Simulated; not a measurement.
Here is an unrelaxed guess for Mg₃ZnTe₄.

```cif
data_structure
_symmetry_space_group_name_H-M 'Pm-3m'
_symmetry_Int_Tables_number 221
_cell_length_a 5.8860
_cell_length_b 5.8860
_cell_length_c 5.8860
_cell_angle_alpha 90.000
_cell_angle_beta 90.000
_cell_angle_gamma 90.000
_cell_volume 203.92
loop_
_atom_site_label
_atom_site_type_symbol
_atom_site_symmetry_multiplicity
_atom_site_Wyckoff_symbol
_atom_site_fract_x
_atom_site_fract_y
_atom_site_fract_z
_atom_site_occupancy
Mg1 Mg 3 c 0.50000 0.00000 0.50000 1
Zn1 Zn 1 a 0.00000 0.00000 0.00000 1
Te1 Te 1 b 0.50000 0.50000 0.50000 1
Te2 Te 3 d 0.00000 0.50000 0.00000 1
```

Theory: DFT PBE, scalar-relativistic, plane waves, PAW. Cutoff 420 eV; k points 4×4×4 on the computed 8-atom cell (Γ-centred); Gaussian smearing, width 0.10 eV; no spin polarisation.

Formation energies are uncorrected and refer to the elements' standard structures at the same level.

**Question.** What does a single point on this coarse mesh give?

**Answer.** The pressure is 1.2 GPa (it wants to expand), the largest force is 0.00 eV/Å (symmetry fixes the atoms), and the energy is −0.64 eV/atom against the elements. The shortest distance is 2.94 Å.

**Question.** Is it a good guess?

**Answer.** A good one: relaxing gains under 0.1 eV/atom (the start's value is from the coarse mesh, so the gain is rough) in 4 ionic steps and ends at −0.64 eV/atom on the finer mesh. The symmetry stays Pm-3m (No. 221). The volume per atom grows by 2.4 %, from 25.5 to 26.1 Å³. The shortest distance goes from 2.94 Å (Mg–Te and Zn–Te) to 2.97 Å (Mg–Te and Zn–Te). Conventional cell: a = 5.933 Å. Mg has 6 Te at 2.97 Å; Zn has 6 Te at 2.97 Å; Te on a site of symmetry m-3m is surrounded by 6 Mg at 2.97 Å; 1 more site not described.

The last run used a 6×6×6 mesh for its 8-atom cell and Gaussian smearing of 0.10 eV. These runs have no spin–orbit coupling, which can matter for Te. The reference form of Te is held partly by dispersion forces, which this level lacks. The relaxation can't lower the symmetry of the start, and the grade says only how near the guess is to its own end. A structure relaxed within its symmetry needn't be a true minimum. Another cell of Mg3ZnTe4 relaxed alike, in P-4m2, lies 129 meV/atom lower, so this cell isn't the stable form at this level.

Wall times with 8 atoms in the input, where recorded: PBE single point, 5.2 s; PBE cell relaxation (2 runs), 47 to 71 s each. They ran on one thread of Intel Xeon 6975P-C (Granite Rapids). Launch command: `dft run input.yaml --threads 1 --pin off --max-ram 2560MiB --backend cpu --events-out ev --progress --plain --runs-dir out`. This isn't a like-for-like benchmark. The hosts were shared with other jobs. The program was a development build.
